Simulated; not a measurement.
Level of theory: DFT PBE, scalar-relativistic, plane waves, PAW. All cells share a 420 eV cutoff and Γ-centred k meshes spaced about 0.3 Å⁻¹ or finer (0.25 for metals, 2π included). Collinear spin where magnetic atoms keep a moment.

All energies are static (0 K, no zero-point motion).

Two relaxed structures of FeMoSe₄:

A. (ferromagnetic moments up to 1.9 μB)

Space group P-6m2 (No. 187). a = 3.307 Å, b = 3.307 Å, c = 14.988 Å, α = 90.00°, β = 90.00°, γ = 120.00°
```tsv
atom	site	symmetry	x	y	z
Fe	1b	-6m2	0.0000	0.0000	0.5000
Mo	1a	-6m2	0.0000	0.0000	0.0000
Se	2h	3m.	0.3333	0.6667	0.3999
Se	2i	3m.	0.6667	0.3333	0.8883
```

B. (ferromagnetic moments up to 2.6 μB)

Space group R-3m:H (No. 166). a = 4.714 Å, b = 4.714 Å, c = 17.711 Å, α = 90.00°, β = 90.00°, γ = 120.00°
```
atom  site  symmetry       x       y       z
  Fe    3a       -3m  0.0000  0.0000  0.0000
  Mo    3b       -3m  0.6667  0.3333  0.8333
  Se    6c        3m  0.6667  0.3333  0.9778
  Se    6c        3m  0.3333  0.6667  0.8060
```

**Question.** Which form is favoured at zero pressure, and by what margin per atom?

**Answer.** A is lower, by 0.47 eV/atom. A has space group P-6m2 (No. 187), 23.7 Å³/atom and no gap on its mesh; B has Fe and Mo ordered on fluorite sites, space group R-3m (No. 166), 18.9 Å³/atom and no gap. Counting Se atoms around Fe and Mo (those within 1.25 times the shortest such distance or 1.15 times the sum of covalent radii, 1.27 where that leaves under three; a plus sign parts nearer from farther groups), A has Fe 6, Mo 6 and B has Fe 2+6, Mo 8. Both come from trial cells of a structure search.

No dispersion correction is applied, so the spacing and binding between layers, chains or molecules are poorly described (P-6m2), and this can change margins and order among such cells. No Hubbard U is applied to the 3d shell of Fe. Another magnetic order may lie lower. Cells relaxed within their symmetry can be saddle points.

Wall times, where recorded: PBE phonon run, 5.3 min on 3 threads; PBE cell relaxation (2 runs, 6 atoms), 5.9 to 7.2 min each on one thread. They ran on Intel Xeon 6975P-C (Granite Rapids). Launch command of the longest: `dft run input.yaml --threads 1 --pin off --max-ram 2560MiB --backend cpu --events-out ev --progress --plain --runs-dir out`. This isn't a like-for-like benchmark. The hosts were shared with other jobs. The program was a development build.
